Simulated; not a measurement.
Level of theory: DFT PBE, scalar-relativistic, plane waves, PAW. All cells share a 420 eV cutoff and Γ-centred k meshes spaced at most about 0.3 Å⁻¹ (about 0.25 or finer for metals, 2π included). No spin polarisation.

Each guess is relaxed in cell and atoms at zero pressure, on a coarse mesh first where it starts far from rest and then on a converged one. The steps can't lower the symmetry of the start, but it can rise. Energies are static (0 K, no zero-point motion).

Two unrelaxed guesses for In2BAs3:

Guess 1.

```
CELL_PARAMETERS angstrom
4.72858 0.00000 0.00000
-2.36429 4.09507 0.00000
0.00000 0.00000 6.87426
ATOMIC_POSITIONS crystal
In 0.00000 0.00000 0.78446
In 0.00000 0.00000 0.21554
B 0.00000 0.00000 0.50000
As 0.50000 0.00000 0.00000
As 0.00000 0.50000 0.00000
As 0.50000 0.50000 0.00000
```

Guess 2.

```
CELL_PARAMETERS angstrom
-2.85980 2.85980 4.18927
2.85980 -2.85980 4.18927
2.85980 2.85980 -4.18927
ATOMIC_POSITIONS crystal
In 0.50000 0.00000 0.50000
In 0.00000 0.50000 0.50000
B 0.50000 0.50000 0.00000
As 0.75172 0.75172 0.00000
As 0.24828 0.24828 0.00000
As 0.00000 0.00000 0.00000
```

**Question.** Do they relax into the same structure? If not, which is lower?

**Answer.** No. Guess 2 ends lower, by 0.47 eV/atom. Guess 1: P6/mmm at 22.2 Å³/atom → P6/mmm at 32.4 Å³/atom; Guess 2: I4/mmm at 22.8 Å³/atom → I4/mmm at 24.3 Å³/atom. The shortest distance is 2.23 Å (In–B) in the end of guess 1 and 1.93 Å (B–As) in the end of guess 2. End of guess 1. Conventional cell: a = 5.437 Å, c = 7.589 Å. In is surrounded by 1 B at 2.23 Å, 1 In at 3.13 Å and 6 As at 3.14 Å; B has 2 In at 2.23 Å; around As lie 4 As at 2.72 Å and 4 In at 3.14 Å. End of guess 2. Conventional cell: a = 5.416 Å, c = 9.925 Å. Around In lie 2 As at 2.71 Å, 2 B at 2.71 Å and 4 As at 3.33 Å; around B lie 2 As at 1.93 Å and 4 In at 2.71 Å; around As on a site of symmetry 4mm lie 1 B at 1.93 Å and 1 As at 3.03 Å; 1 more site not described.

Ends held by symmetry can be saddle points. Neither end is the lowest form computed: that has space group P-4m2 (No. 115) and lies 40 meV/atom below the better end. Even the lowest of the cells shown lies +0.49 eV/atom against the elements. Weakly bound directions are ill-defined at this level, which has no dispersion term (I4/mmm), and this can change margins and order among such cells. Some types were kept out of the candidates beforehand, so the set may lack a known form.
